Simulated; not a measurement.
This guess for SiN is about to be relaxed.

```xyz
8
Lattice="2.9100 0.0000 0.0000 -1.4550 2.5201 0.0000 0.0000 0.0000 13.3000" Properties=species:S:1:pos:R:3 pbc="T T T"
Si    0.0000    1.6801    2.1280
Si    0.0000    1.6801    4.5220
Si    1.4550    0.8400   11.1720
Si    1.4550    0.8400    8.7780
N     1.4550    0.8400    1.5747
N     1.4550    0.8400    5.0753
N     0.0000    1.6801   11.7253
N     0.0000    1.6801    8.2247
```

These are results of DFT PBE, scalar-relativistic, plane waves, PAW, not measurements. Cutoff 420 eV, Gaussian smearing, Γ-centred meshes. Cell and atoms relax first on a coarse mesh, the cell is then made exact in the group found at 0.06 to 0.08 Å, and last on a converged mesh; the steps can't lower the symmetry of their start. No spin polarisation.

A guess keeps its type if space group and coordination stay and the shape of the cell changes little (axis ratios within about 15 %, angles within 6°); the volume may change.

Problem. Does it keep its structure type, or change into something else?

Solution. It keeps its type. The symmetry stays P6_3/mmc (No. 194). The volume per atom grows by 12.2 %, from 12.2 to 13.7 Å³. The shortest distance goes from 1.77 Å (Si–N) to 1.76 Å (Si–N). The ratio c/a of the conventional cell changes by a factor of 1.13. Counting neighbours within 15 % of an atom's shortest distance, the start has N 3, Si 3 and the end N 3, Si 3.

The zero of energy is the elements' standard structures at the same level (N₂ as a molecule); no fitted shifts are applied.

Problem. At what energy does it end?

Solution. −0.669 eV/atom.

The last run used a 12×12×2 mesh (in the run's order of axes) for its 8-atom cell and Gaussian smearing of 0.02 eV. No dispersion correction is applied, so the spacing and binding between layers, chains or molecules are poorly described. A structure relaxed within its symmetry needn't be a true minimum. Another cell of the same search, in Pnnm, lies 144 meV/atom lower, so this cell isn't the stable form at this level.

Timing: 4 of the runs behind this (PBE cell relaxation; inputs of 8 atoms) needed 30 s to 5.4 min of wall time each, on one thread of AMD EPYC (Zen 3). Launch command: `dft run input.yaml --threads 1 --pin off --max-ram 2560MiB --backend cpu --events-out ev --progress --plain --runs-dir out`. The hosts were shared with other jobs. The program was a development build.
